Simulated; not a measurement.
Theory: DFT PBE, scalar-relativistic, plane waves, PAW. All cells share a 420 eV cutoff and Γ-centred k meshes spaced at most about 0.3 Å⁻¹ (2π included). No spin polarisation.

All energies are static (0 K, no zero-point motion).

Compare these two cells of Hf2TiO6, each relaxed at this level.

A.

```
CELL_PARAMETERS angstrom
-1.77391 1.77391 7.52586
1.77391 -1.77391 7.52586
1.77391 1.77391 -7.52586
ATOMIC_POSITIONS crystal
Hf 0.83532 0.83532 0.00000
Hf 0.16468 0.16468 0.00000
Ti 0.50000 0.50000 0.00000
O 0.92009 0.42009 0.50000
O 0.57991 0.07991 0.50000
O 0.25000 0.75000 0.50000
O 0.07991 0.57991 0.50000
O 0.75000 0.25000 0.50000
O 0.42009 0.92009 0.50000
```

B.

```
CELL_PARAMETERS angstrom
3.56568 0.00000 0.00000
-1.78284 3.08797 0.00000
0.00000 0.00000 8.58990
ATOMIC_POSITIONS crystal
Hf 0.33333 0.66667 0.67551
Hf 0.66667 0.33333 0.32449
Ti 0.00000 0.00000 0.00000
O 0.33333 0.66667 0.92752
O 0.66667 0.33333 0.58774
O 0.00000 0.00000 0.23768
O 0.00000 0.00000 0.76232
O 0.33333 0.66667 0.41226
O 0.66667 0.33333 0.07248
```

Task: Which placement of the atoms is lower in energy, and by how much?

Result: B is lower, by 13 meV/atom. The two share one framework of sites and differ in which element sits where. A has Hf and Ti ordered on fluorite sites, space group I4/mmm (No. 139), 10.5 Å³/atom and a gap of 1.40 eV on its mesh; B has Hf and Ti ordered on fluorite sites, space group P-3m1 (No. 164), 10.5 Å³/atom and a gap of 1.84 eV. Counting O atoms around Hf and Ti (those within 1.25 times the shortest such distance or 1.15 times the sum of covalent radii), A and B both have Hf 8, Ti 8. In A, Hf is surrounded by 8 O at 2.19 Å and 4 Ti at 3.53 Å; around Ti lie 8 O at 2.14 Å and 8 Hf at 3.53 Å; O on a site of symmetry 2mm is surrounded by 2 Ti at 2.14 Å, 2 Hf at 2.19 Å and 6 O at 2.41–2.56 Å; 1 more site not described. In B, Hf has 8 O at 2.16–2.26 Å and 3 Ti at 3.47 Å; around Ti lie 8 O at 2.04–2.15 Å and 6 Hf at 3.47 Å; around O on its first site lie 3 Ti at 2.15 Å, 1 Hf at 2.16 Å and 6 O at 2.41–2.50 Å; 2 more sites not described. Both come from invented guesses.

Spin–orbit coupling, which can matter for Hf, is left out. Kohn–Sham gaps at this level usually fall short of measured ones. Cells relaxed within their symmetry can be saddle points.
